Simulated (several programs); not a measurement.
What each method gives for AlGaN2 (ordering on zincblende)

An ordered 4-atom cell of AlGaN2 on the zincblende lattice (R3m), relaxed with r2SCAN in the unnamed code, was computed with several methods. Space group R3m (No. 160), trigonal; conventional cell a = 3.135 Å, c = 15.360 Å, 10.90 Å³ an atom. Around Al lie 4 N at 1.88–1.91 Å; around Ga lie 4 N at 1.93–1.96 Å; around N lie 3 Al at 1.91 Å and 1 Ga at 1.96 Å; around N lie 1 Al at 1.88 Å and 3 Ga at 1.93 Å. (Calculated; spin-unpolarised; the phase may be known or hypothetical.)

```cif
data_structure
_symmetry_space_group_name_H-M 'R3m:H'
_symmetry_Int_Tables_number 160
_cell_length_a 3.1354
_cell_length_b 3.1354
_cell_length_c 15.3605
_cell_angle_alpha 90.000
_cell_angle_beta 90.000
_cell_angle_gamma 120.000
_cell_volume 130.78
loop_
_atom_site_label
_atom_site_type_symbol
_atom_site_symmetry_multiplicity
_atom_site_Wyckoff_symbol
_atom_site_fract_x
_atom_site_fract_y
_atom_site_fract_z
_atom_site_occupancy
Al1 Al 3 a 0.66667 0.33333 0.33308 1
Ga1 Ga 3 a 0.33333 0.66667 0.16687 1
N1 N 3 a 0.33333 0.66667 0.29432 1
N2 N 3 a 0.00000 0.00000 0.12240 1
```

Gaps and times are for a single point on this cell; volume and bulk modulus come from each method's own relaxation or energy curve at fixed shape, which is too stiff where a cell has free coordinates or axes. Times are rough, from shared hosts (Arm Neoverse V2; NVIDIA H100 80GB HBM3), and each method has its own mesh and cell size. A double dagger marks a value from a curve with shape and coordinates held. Gaps from k meshes are read at a limited set of points (mesh, symmetry points, PBE's band edges), so each method's own least gap may be somewhat smaller. Minimal bases can be far off for gaps. Times of the plane-wave ladder aren't listed, since it ran on unlike processors and cards. GLLB-SC's gap includes the derivative discontinuity. G0W0 is at finite bands, cutoff and mesh. d marks a direct gap, i an indirect one (no mark: not told apart), a dash a value that wasn't computed or didn't pass its checks.

```
                               method              kind  gap (eV)  own volume (Å³/atom)  bulk modulus (GPa)  atoms computed  processor time
 light PBE (260 eV and a coarse mesh)  light plane-wave    2.41 d                     –                   –               4           1.2 s
                                  PBE         semilocal    2.71 d                 11.21                183‡               4               –
               PBE/single zeta (GPAW)       small basis    2.32 d                     –                   –               4               –
                               r2SCAN         semilocal    3.21 d                 10.90                204‡               4               –
                       PBE/SZV (CP2K)       small basis    2.90 d                11.82‡                162‡               4               –
                              PBE+SOC         semilocal    2.71 d                     –                   –               4               –
                       GLLB-SC (GPAW)   model potential      4.06                     –                   –               4               –
                      PBE/DZVP (CP2K)       small basis    2.75 d                11.31‡                174‡               4               –
   G0W0@PBE (260 eV screening cutoff)         many-body      4.08                     –                   –               4               –
G0W0@r2SCAN (180 eV screening cutoff)         many-body      4.37                     –                   –               4               –
 G0W0@HSE06 (180 eV screening cutoff)         many-body      4.69                     –                   –               4               –
  G0W0@PBE0 (180 eV screening cutoff)         many-body      4.88                     –                   –               4               –
                                HSE06            hybrid    4.01 d                     –                   –               4               –
                                 PBE0            hybrid    4.72 d                     –                   –               4               –
```

Against HSE06 (4.01 eV) and with closed or daggered gaps left aside, the nearest gap at the points sampled is that of GLLB-SC (GPAW) (+0.05 eV) and the farthest that of PBE/single zeta (GPAW) (-1.69 eV). HSE06 is only a yardstick of convenience: for gaps this wide it usually falls short of measured ones, so a larger value can be the better one.

Volumes against r2SCAN's: PBE +2.8 %.

Only the rows marked +SOC include spin-orbit coupling.
